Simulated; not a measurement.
# AlNi: a run for elastic constants

The task is a run for elastic constants on AlNi. The structure is shown as the input types it.

Method: Kohn-Sham DFT, with the functional, basis and potentials that each input names (as first typed).

2 further runs of the same task are left out: 2 that didn't finish.

**What is known from experiment.**

The values below are compiled ones for bulk nickel aluminide in the ordered CsCl-type (B2) structure, space group Pm-3m. This phase exists over a range of several atomic per cent about the equiatomic composition, and its cell size and density vary with the nickel content, so the figures are not fine tests of a calculation on stoichiometric NiAl.

Measurements of the cubic cell give a = 2.881 Å [5] and, to fewer figures, 2.88 Å [6]. A third value, 2.865 Å [4], is old and clearly too small for stoichiometric NiAl; 2.881 Å also lies slightly below the modern stoichiometric value.

Density determinations give 5.85 g/cm³ [3], 5.86 g/cm³ [7] and 5.9 g/cm³ [8]. An ideal stoichiometric crystal with the usual cell would have a density of about 5.9 g/cm³.

Elastic measurements give a Young's modulus of 184 GPa at room temperature [2], and the same figure is listed for 20 °C [3]; the two entries may go back to one measurement. An elastic modulus of 293 GPa [1] is unusual, being about half as large again as the accepted polycrystalline value of roughly 190 GPa. Single crystals of NiAl are strongly anisotropic, so a calculated modulus should be averaged over orientations before it is compared with 184 GPa. Thermal softening places the room-temperature modulus somewhat below that of the static lattice.

Sources

[1] a printed reference work, on brazing of ceramics and intermetallic compounds
[2] a printed reference work, on mechanical alloying synthesis of intermetallic compounds
[3] a printed reference work, on stiffness and oxidation resistance of intermetallic compounds
[4] a printed reference work, on lattice parameters of common binary compounds
[5] a printed reference work, on crystal structures of wurtzite, nickel arsenide, caesium chloride compounds
[6] a printed reference work, on crystal lattice parameters listed by structure type
[7] a printed reference work, on refractory metal alloys and structural intermetallic compounds
[8] a printed reference work, on intermetallics and metal matrix composite materials

This is context; the session makes no direct comparison.

### 1 The structure to begin with

The structure is cubic, space group Pm-3m (No. 221). The conventional cell has a = 2.822 Å, b = 2.822 Å, c = 2.822 Å, α = 90.00°, β = 90.00°, γ = 90.00°. Around Al (site symmetry m-3m) lie 8 Ni at 2.44 Å. Around Ni (site symmetry m-3m) lie 8 Al at 2.44 Å.

As a file:

```xyz
2
Lattice="2.8225 0.0000 0.0000 0.0000 2.8225 0.0000 0.0000 0.0000 2.8225" Properties=species:S:1:pos:R:3 pbc="T T T"
Al    0.0000    0.0000    0.0000
Ni    1.4112    1.4112    1.4112
```

### 2 The run

Input file input.yaml:

```yaml
crystal:
  lattice:
    - [2.82246815071, 0.0, 0.0]
    - [0.0, 2.82246815071, 0.0]
    - [0.0, 0.0, 2.82246815071]
  atoms:
    - { symbol: Al, position: [0.0, 0.0, 0.0] }
    - { symbol: Ni, position: [0.5, 0.5, 0.5] }
kpoints:
  mp_grid: { grid: [16, 16, 16] }
scf:
  occupations: { method: fermi_dirac, width: 0.05 }
  max_iter: 75
hamiltonian:
  xc: lda
  pseudopotentials: { kind: paw }
  hubbard: { sites: [{ species: Ni, l: d, u_eff: 40.0 }] }
elastic:
  mode: relaxed_ion
  stencil: four_point
  amplitude: 0.005
```

Command:

```console
$ dft run input.yaml --threads 1 --pin off --max-ram 1228MiB --backend cpu --events-out ev --progress --plain --runs-dir out
```

Log (excerpt; [...] marks lines left out):

```text
Al: projections on atomic orbitals take those of the free atom [Ne] 3s2 3p1, of charge +0.00 (hamiltonian.pseudopotentials.projection_atoms); the dataset's partial waves leave at most 3.3e-8 of an orbital's norm unspanned inside its sphere
Ni: projections on atomic orbitals take those of the free atom [Ne] 3s2 3p6 3d8 4s2, of charge +0.00 (hamiltonian.pseudopotentials.projection_atoms); the dataset's partial waves leave at most 1.6e-6 of an orbital's norm unspanned inside its sphere
[...]
Pseudopotentials: kind: paw
Pseudopotential: Al, paw, valence charge 3, recommended cutoff 420 eV (normal), Al.paw
Pseudopotential: Ni, paw, valence charge 18, recommended cutoff 420 eV (normal), Ni.paw
Functional definition: SPW92
[...]
Crystal: 2 atoms, lattice volume = 22.485 Å³
Basis set: ecut = 420 eV, 461 PW (Γ)
Bands: 15, of which v1, the nominal top of the filled ones, is band 11 counted from 1 (10 counted from 0)
Symmetry: 48 space group operations
Space group: Pm-3m (ITA 221), of the structure as read, at distance tolerance 2.8e-5 Å
k-points: 165 of 4096
[...]
SCF iter   1: F=—  HF=-6276.161800 eV  |F-HF|=—  |Δ(HF+E_count)|=         —  Δρ=3.11e-1  dr2=1.64e1  ethr=3.10e-3  ⟨swp⟩=4.6  Hψ=11347  notcnv=0
[...]
SCF iter   5: F=-6276.745799 eV  HF=-6276.745799 eV  |F-HF|=3.64e-12  |Δ(HF+E_count)|=  1.82e-12  Δρ=1.67e-8  dr2=4.08e-14  ethr=1.00e-12  ⟨swp⟩=4.0  Hψ=32838  notcnv=0
[...]
  mechanically stable: yes (min eigenvalue of sym C = 86.73 GPa)
  strain η (Voigt 11):  stress-route row diagonal C_11 = 247.90 GPa, energy-path curvature d²(F+E_count+ΔE)/dδ²/Ω₀ = 248.23 GPa
    cells at ±δ against ±2δ: C11 249.60 and 254.69 GPa, apart by 2.06 % of the column's largest entry
         δ    σ_11 (GPa)             F (eV)   n_scf  n_hpsi   n_pw
    -1.000e-2     -15.9821       -6276.7255350       8  138379    461   relax 0 steps, max|allowed force component| 1.24e-29 eV/Å
    -5.000e-3     -14.5312       -6276.7362338       5  109960    461   relax 0 steps, max|allowed force component| 6.31e-30 eV/Å
     5.000e-3     -12.0353       -6276.7548159       6  116827    466   relax 0 steps, max|allowed force component| 4.99e-29 eV/Å
     1.000e-2     -10.8882       -6276.7628609       7  107542    466   relax 0 steps, max|allowed force component| 6.33e-29 eV/Å
  strain η (Voigt 23):  stress-route row diagonal C_44 = 86.73 GPa, energy-path curvature d²(F+E_count+ΔE)/dδ²/Ω₀ = 94.08 GPa
    cells at ±δ against ±2δ: C44 86.62 and 86.28 GPa, apart by 0.39 % of the column's largest entry
         δ    σ_23 (GPa)             F (eV)   n_scf  n_hpsi   n_pw
    -1.000e-2      -0.8628       -6276.7453094       7  194398    461   relax 0 steps, max|allowed force component| 3.19e-29 eV/Å
    -5.000e-3      -0.4331       -6276.7457985       5  177495    461   relax 0 steps, max|allowed force component| 6.31e-30 eV/Å
     5.000e-3       0.4331       -6276.7457985       5  173596    461   relax 0 steps, max|allowed force component| 6.41e-30 eV/Å
     1.000e-2       0.8628       -6276.7453094       7  198202    461   relax 0 steps, max|allowed force component| 2.15e-28 eV/Å
```

Wall time 50 s (1 thread of AMD EPYC 9R45 (Zen 5), shared host); peak memory 0.65 GiB.

### 3 Can this be trusted?

The run converged and reported no error, with warnings (elastic stencil pairs disagree, filled band counts differ across k points). Convergence says nothing about whether the input makes sense.

In the input, hamiltonian.hubbard.sites is [{species: Ni, l: d, u_eff: 40.0}]. A U of this value distorts the shell's occupations and the levels near the Fermi energy.

The test: delete hamiltonian.hubbard.sites.

### 4 A check with that setting changed

Level of this run: DFT, LDA, PAW with the program's default frozen-core files, scalar-relativistic; elastic constants from stresses of strained cells.

Other changes include scf.max_iter.

input.yaml: that of step 2 with these lines changed.

```diff
@@ -12,3 +12,2 @@
   occupations: { method: fermi_dirac, width: 0.05 }
-  max_iter: 75
 hamiltonian:
@@ -16,3 +15,2 @@
   pseudopotentials: { kind: paw }
-  hubbard: { sites: [{ species: Ni, l: d, u_eff: 40.0 }] }
 elastic:
```

Command:

```console
$ dft run input.yaml --threads 1 --pin off --max-ram 1228MiB --backend cpu --events-out ev --progress --plain --runs-dir out
```

The main lines of its log:

```text
[...]
Basis set: ecut = 420 eV, 461 PW (Γ)
[...]
k-points: 165 of 4096
[...]
SCF iter   1: F=—  HF=-6287.670367 eV  |F-HF|=—  |Δ(HF+E_count)|=         —  Δρ=1.60e-2  dr2=2.50e-2  ethr=1.77e-3  ⟨swp⟩=5.0  Hψ=11548  notcnv=0
preconditioner: auto → none  [metal: Δε(μ)=0.025 eV  Ē_g=10.117 eV  σ=0.050 eV  W_gap=0.13  n_scr=6 (ndim 8)  ℏωp=28.2 eV  f_vac=0.000  D(μ)=0.77/eV (n_scr^D=6)  sad-step TF]
SCF iter   2: F=—  HF=-6287.666103 eV  |F-HF|=—  |Δ(HF+E_count)|=   4.26e-3  Δρ=4.07e-3  dr2=1.36e-3  ethr=1.19e-4  ⟨swp⟩=3.0  Hψ=5384  notcnv=0  defer=34
[...]
k-points: 405 of 4096
[...]
k-points: 657 of 4096
[...]
SCF iter   4: F=—  HF=-6287.665647 eV  |F-HF|=—  |Δ(HF+E_count)|=  1.82e-12  Δρ=3.81e-8  dr2=1.59e-13  ethr=1.00e-12  ⟨swp⟩=4.3  Hψ=33812  notcnv=0
SCF iter   5: F=-6287.665647 eV  HF=-6287.665647 eV  |F-HF|=2.73e-12  |Δ(HF+E_count)|=  1.82e-12  Δρ=3.61e-9  dr2=1.49e-15  ethr=1.00e-12  ⟨swp⟩=4.0  Hψ=31381  notcnv=0
[...]
SCF converged after 8 iterations
Free energy (F): -6287.665893 eV
[...]
E sigma→0 (E₀):  -6287.662862 eV
[...]
Fermi energy:    14.730856 eV
[...]
  P = ⅓ Tr σ = 2.0055 GPa (20.055 kbar)
[...]
```

It took 29 s on 1 thread of AMD EPYC 9R45 (Zen 5), shared host; peak memory 0.55 GiB.

```tsv
run	ending	energy change	cycles	time
first try	converged	-	60	50 s
second try	converged	-	54	29 s
```

### 5 Summary of results

| quantity | value |
| --- | --- |
| first try | converged |
| fault in the input | unphysical U |
| second try | converged |
| energy (zero set by the potentials) | -6287.6659 eV |

In words: Both runs converge, but the first rests on a faulty input. Only the second answers the question as it was meant.
